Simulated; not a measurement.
# LuNbH: forces and stress of a distorted cell

System: generated LuNbH in the CdI2 structure, one site taken by a third element, strained and with atoms displaced, expanded.

LAPW, all electrons; functional PBE; scalar-relativistic, point nuclei. k-points 3×3×1 Γ-centred, Fermi–Dirac smearing of 0.15 eV. The mesh is coarse, so the numbers hold for this sampling and aren't converged over the zone. For a metal, stress, forces and moments on so few k-points can be far from the converged ones. No spin polarisation. The cell's electron count is odd, so a run with spin could end lower. Atoms are numbered as listed.

Lattice vectors (Å):
```
 3.8358 -0.1156 -0.0016
-2.0180  3.4577 -0.0824
-0.0026 -0.1568  6.2995
```

| atom | x | y | z (fractional) |
| --- | --- | --- | --- |
| Nb1 | 0.2431 | 0.9595 | 0.9893 |
| H2 | 0.6218 | 0.6375 | 0.2252 |
| Lu3 | 0.9139 | 0.3515 | 0.7801 |

```json
{"atom": "Nb1", "Fx (eV/Å)": "-0.821", "Fy (eV/Å)": "0.890", "Fz (eV/Å)": "4.688"}
{"atom": "H2", "Fx (eV/Å)": "0.198", "Fy (eV/Å)": "0.049", "Fz (eV/Å)": "-1.121"}
{"atom": "Lu3", "Fx (eV/Å)": "0.623", "Fy (eV/Å)": "-0.939", "Fz (eV/Å)": "-3.568"}
```

Stress xx yy zz yz xz xy in GPa, positive in compression: -6.98 0.94 2.17 2.47 -0.99 1.60.

The all-electron free energy E − TS (its zero hangs on the relativistic scheme and nucleus) is -500249.175 eV and the pressure is -1.29 GPa. The largest force is 4.842 eV/Å.

Question: The same cell and mesh under r2SCAN by all-electron PAW datasets generated for the cell without frozen cores, scalar-relativistic, point nucleus: what changes?

Answer: Compared with PBE, the pressure decreases by 1.67 GPa to -2.96 GPa, and the forces move by 0.226 eV/Å (r.m.s. over the atoms).

| atom | Fx (eV/Å) | Fy (eV/Å) | Fz (eV/Å) |
| --- | --- | --- | --- |
| Nb1 | -0.772 | 0.640 | 4.628 |
| H2 | 0.223 | 0.035 | -1.146 |
| Lu3 | 0.549 | -0.675 | -3.482 |

Question: Switch to LDA (PW92) by all-electron full-potential LAPW, scalar-relativistic, point nucleus, all else held.

Answer: Against PBE, the pressure falls by 3.56 GPa to -4.85 GPa, and the forces move by 0.618 eV/Å (r.m.s. over the atoms).

```
atom  Fx (eV/Å)  Fy (eV/Å)  Fz (eV/Å)
 Nb1     -0.762      0.779      3.996
  H2      0.203      0.049     -1.217
 Lu3      0.559     -0.827     -2.779
```
